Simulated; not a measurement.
The calculation used an electronic-structure code, DFT PBE, scalar-relativistic, plane waves, PAW. All cells share a 420 eV cutoff and Γ-centred k meshes spaced at most about 0.3 Å⁻¹ (about 0.25 or finer for metals, 2π included). Spin is collinear.

Each guess is relaxed in cell and atoms at zero pressure, on a coarse mesh first where it starts far from rest and then on a converged one. The steps can't lower the symmetry of the start, but it can rise. Energies are static (0 K, no zero-point motion).

Two unrelaxed guesses for Te3MoF:

Guess 1. (collinear spin from parallel moments)

```yaml
crystal:
  lattice:
    - [5.18483, 0.00000, 0.00000]
    - [0.00000, 5.18483, 0.00000]
    - [0.00000, 0.00000, 5.35629]
  atoms:
    - { symbol: Te, position: [0.50000, 0.50000, 0.00000] }
    - { symbol: Te, position: [0.00000, 0.50000, 0.00000] }
    - { symbol: Te, position: [0.50000, 0.00000, 0.00000] }
    - { symbol: Mo, position: [0.50000, 0.50000, 0.50000] }
    - { symbol: F, position: [0.00000, 0.00000, 0.00000] }
```

Guess 2. (collinear spin from parallel moments)

```yaml
crystal:
  lattice:
    - [5.09785, 0.00000, 0.00000]
    - [0.00000, 5.09785, 0.00000]
    - [0.00000, 0.00000, 5.09785]
  atoms:
    - { symbol: Te, position: [0.00000, 0.00000, 0.50000] }
    - { symbol: Te, position: [0.00000, 0.50000, 0.00000] }
    - { symbol: Te, position: [0.50000, 0.00000, 0.00000] }
    - { symbol: Mo, position: [0.50000, 0.50000, 0.50000] }
    - { symbol: F, position: [0.00000, 0.00000, 0.00000] }
```

Question: Do they relax into the same structure? If not, which is lower?

Answer: No. Guess 2 ends lower, by 120 meV/atom. Guess 1: P4/mmm at 28.8 Å³/atom → P4/mmm at 37.2 Å³/atom; Guess 2: Pm-3m at 26.5 Å³/atom → Pm-3m (antiperovskite type) at 24.8 Å³/atom. Counting F or Te atoms around Mo (for each partner element, those within 1.25 times its shortest distance or 1.15 times the sum of covalent radii, where it is the nearest in units of that sum or under 1.3; the shortest distance is added where it is long for a bond), the end of guess 1 has Mo 2 and the end of guess 2 has Mo 12 from 3.5 Å. The end of guess 1 holds Te–Te nets (shortest 2.93 Å); in the end of guess 2 the shortest Te–Te distance is 3.53 Å. End of guess 1. Conventional cell: a = 5.862 Å, c = 5.411 Å. Around Te on a site of symmetry 4/mmm lie 2 Mo at 2.71 Å and 4 Te at 2.93 Å; Mo has 2 Te at 2.71 Å; F is surrounded by 4 Te at 2.93 Å (long contacts); 1 more site not described. End of guess 2. Conventional cell: a = 4.986 Å. Te is surrounded by 2 F at 2.49 Å, 4 Mo at 3.53 Å and 8 Te at 3.53 Å; Mo has 12 Te at 3.53 Å; F has 6 Te at 2.49 Å.

Ends held by symmetry can be saddle points. Neither end is the lowest form computed: that has space group P4/mmm (No. 123) and lies 0.93 eV/atom below the better end. Even the lowest of the cells shown lies +0.65 eV/atom against the elements. Spin–orbit coupling, which can matter for Te, is left out. Another magnetic order may lie lower. Some candidate types were left out of the draw beforehand, so a known form may be missing.
